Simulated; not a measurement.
Theory: DFT PBE, scalar-relativistic, plane waves, PAW. Cutoff 420 eV, Γ-centred meshes of about 0.25 Å⁻¹ or finer for metals and 0.3 Å⁻¹ for insulators (2π included), Gaussian smearing. No spin polarisation.

All energies are static (0 K, no zero-point motion).

Two forms of La₂Nb₃ were relaxed alike.

A. Space group P-3m1 (No. 164), trigonal, a = 7.477 Å, c = 5.474 Å. La on a site of symmetry 2/m has 4 Nb at 3.18 Å, 4 Nb at 3.53 Å and 6 La at 3.74 Å; around La on a site of symmetry -3m lie 6 Nb at 3.71 Å, 6 La at 3.74 Å and 6 Nb at 4.02 Å; Nb is surrounded by 4 Nb at 2.76 Å, 2 La at 3.18 Å, 3 La at 3.53–3.71 Å, 2 Nb at 3.90 Å and 1 La at 4.02 Å.

B. Space group P-6m2 (No. 187), hexagonal, a = 5.264 Å, c = 5.616 Å. La on its first site is surrounded by 2 Nb at 2.81 Å, 6 Nb at 3.45 Å and 6 La at 4.14 Å; around La on its second site lie 3 Nb at 3.04 Å, 6 Nb at 3.26 Å and 6 La at 4.14 Å; around Nb on a site of symmetry 3m lie 1 Nb at 2.37 Å, 4 Nb at 3.25–3.26 Å and 6 La at 3.26–3.45 Å; Nb on a site of symmetry -6m2 is surrounded by 2 La at 2.81 Å, 3 La at 3.04 Å and 6 Nb at 3.26 Å.

Question: Which would you expect to be lower, and how large is the difference?

Answer: A is lower, by 108 meV/atom. A has space group P-3m1 (No. 164), 26.5 Å³/atom and no gap on its mesh; B has space group P-6m2 (No. 187), 27.0 Å³/atom and no gap. Counting all near atoms (those within 1.25 times the shortest distance at each site; a plus sign parts nearer from farther groups; a slash parts the counts of unlike sites), A has La 4+10/18, Nb 4+2 and B has La 2+6/9, Nb 1/11. Even the lower one lies +0.51 eV/atom against the reference forms of the elements (uncorrected), so neither is stable at this level. Both come from trial cells of a structure search, whose lowest cell (Pm, 26.0 Å³/atom) lies 64 meV/atom below the lower of the two.

A magnetic state wasn't ruled out in cells without spin, among them P-6m2. Trial moments fell under 0.15 μB along the way in P-3m1 and P-6m2; another start might hold them. A has imaginary phonons (to 63i cm⁻¹ on its k mesh, which matters in a metal), so it may be a saddle point. Other cells relaxed within their symmetry can be saddle points. Some types were kept out of the candidates beforehand, so the set may lack a known form.

Wall-clock times, where recorded: PBE single point (2 runs, 5 to 10 atoms), 69 s each on one thread; PBE cell relaxation (3 runs, 5 to 10 atoms), 79 s to 10 min each on 1 to 4 threads; PBE phonon run, 42 min on 3 threads. They ran on Arm Neoverse V1. Launch command of the longest: `dft run input.yaml --threads 3 --pin off --max-ram 7680MiB --backend cpu --events-out ev --progress --plain --runs-dir out`. The times give a sense of scale, and aren't a controlled comparison. The hosts were shared with other jobs. The program was a development build.
